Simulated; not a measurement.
A crystal relaxed with r2SCAN has space group I-42d (No. 122) and a = 4.528 Å, c = 8.619 Å.

| atom | site | x | y | z |
| --- | --- | --- | --- | --- |
| N | 4a | 0.0000 | 0.5000 | 0.2500 |
| Xx | 8d | 0.3532 | 0.7500 | 0.6250 |
| Sb | 4b | 0.5000 | 0.0000 | 0.2500 |

With r2SCAN the valence top lies at S₀–Γ (0.27 of the way from S₀) and the conduction bottom at Γ–M (0.25 of the way from Γ), 1.47 eV higher; the smallest vertical gap, at Γ, is 2.04 eV. With HSE06 the valence top lies at S₀–Γ (0.27 of the way from S₀) and the conduction bottom at Γ–M (0.20 of the way from Γ), 1.92 eV higher; the smallest vertical gap, at Γ, is 2.58 eV. Meshes: r2SCAN 8×8×8, HSE06 4×4×4.

Question: Which element is Xx?
A. Ga
B. B
C. Al
D. In

Answer: B. Xx is B: B2SbN as one 8-atom ordering (I-42d) on the zincblende lattice. N has 4 B at 1.70 Å; B has 2 N at 1.70 Å and 2 Sb at 2.24 Å; Sb has 4 B at 2.24 Å and 4 Sb at 3.13 Å.

The cell comes from a prototype generator: it can be a known phase or a hypothetical one. Spin polarisation is off.

Spin-orbit coupling is left out, which matters wherever the heavy atoms make up the band edges.

Where an edge lies off the special points, it is a point of the mesh or the k point where a search put PBE's edge or least direct gap, reused for the other functionals, whose own edges may lie a little apart.

The meshes of the hybrids are coarse, so their gaps aren't converged to the digits shown.

Timing: 6 timed runs behind this (inputs of 8 atoms) took 17 s to 4.3 min of wall time each (median 90 s), on 4 threads of Intel Xeon at 2.5 GHz (Skylake/Cascade Lake). Among them: PBE band structure, 17 s; r2SCAN single point, 23 s; r2SCAN relaxation, 85 s; PBE relaxation, 95 s; HSE06 single point, 4.3 min. Each time covers all that its run computed. The hosts were shared with other jobs. The program was a development build.
